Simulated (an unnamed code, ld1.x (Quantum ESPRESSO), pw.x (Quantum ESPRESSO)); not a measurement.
## Mg: does the ultrasoft potential hold in the solid?

* Element: magnesium
* Generator: ld1.x (Quantum ESPRESSO) 7.5
* Type: ultrasoft
* Functional: PBE
* Relativity: scalar-relativistic
* Frozen core: [Ne]
* Valence charge: 2
* Reference configuration: 3s2 3p0
* Partial waves: 3s (bound): rcut 1.90, rcutus 2.35 bohr; 3s channel at 3.05 Ry: rcut 1.90, rcutus 2.35 bohr; 3p (bound, empty): rcut 1.85, rcutus 2.35 bohr; 3p channel at 0.45 Ry: rcut 1.85, rcutus 2.35 bohr; 3d channel at -0.1 Ry: rcut 1.95, rcutus 2.45 bohr; 3d channel at 0.6 Ry: rcut 1.95, rcutus 2.45 bohr
* Local potential: all-electron potential smoothed inside 2.35 bohr (lloc = -1)
* Core correction: Bessel-smoothed model core inside 1.25 bohr
* Augmentation charge: PSQ, radius 1.95 bohr

Crystal test: sc Mg in pw.x 7.5, no spin, 11³ k-points, Fermi–Dirac smearing 0.01 Ry, cutoffs 40/320 Ry. The reference is all-electron LAPW (unnamed code) with the same functional, mesh and smearing; V0 and B0 come from Birch–Murnaghan fits to the pressures at five volumes. Errors are pseudo minus all-electron; Δ is the rms difference of the E(V) curves that follow from these fits, minima aligned, over ±6 % about the mean V0. Mesh and smearing are coarse, so the numbers serve the comparison and aren't converged zero-temperature values; the lattice is a test structure that the element need not adopt.

| V (Å³/atom) | P all-electron (GPa) | P pseudo (GPa) |
| --- | --- | --- |
| 26.402 | 1.08 | 1.08 |
| 27.097 | 0.42 | 0.41 |
| 27.792 | -0.17 | -0.17 |
| 28.487 | -0.69 | -0.69 |
| 29.182 | -1.14 | -1.15 |

All-electron: a0 = 3.021 Å (V0 = 27.58 Å³/atom), B0 = 22.7 GPa.

Pseudopotential: mean pressure error (GPa): -0.01; a0 (Å): 3.021; a0 error (%): -0.01; B0 error (%): +0.4; Δ (meV/atom): 0.0.

Task: At the middle volume, how do free energy and pressure move when the wave cutoff is lowered (ecutrho held at 320 Ry)?

Result:

| cutoff (Ry) | shift of F (meV/atom) | shift of P (GPa) |
| --- | --- | --- |
| 18 | +0.4 | +0.00 |
| 24 | +0.2 | +0.00 |
| 32 | +0.1 | +0.00 |

The run at the middle volume (56 k-points, 6 iterations) took about 5.3 s on one core of a shared host (Neoverse-V1, 32 threads, 247 GiB, load 25).
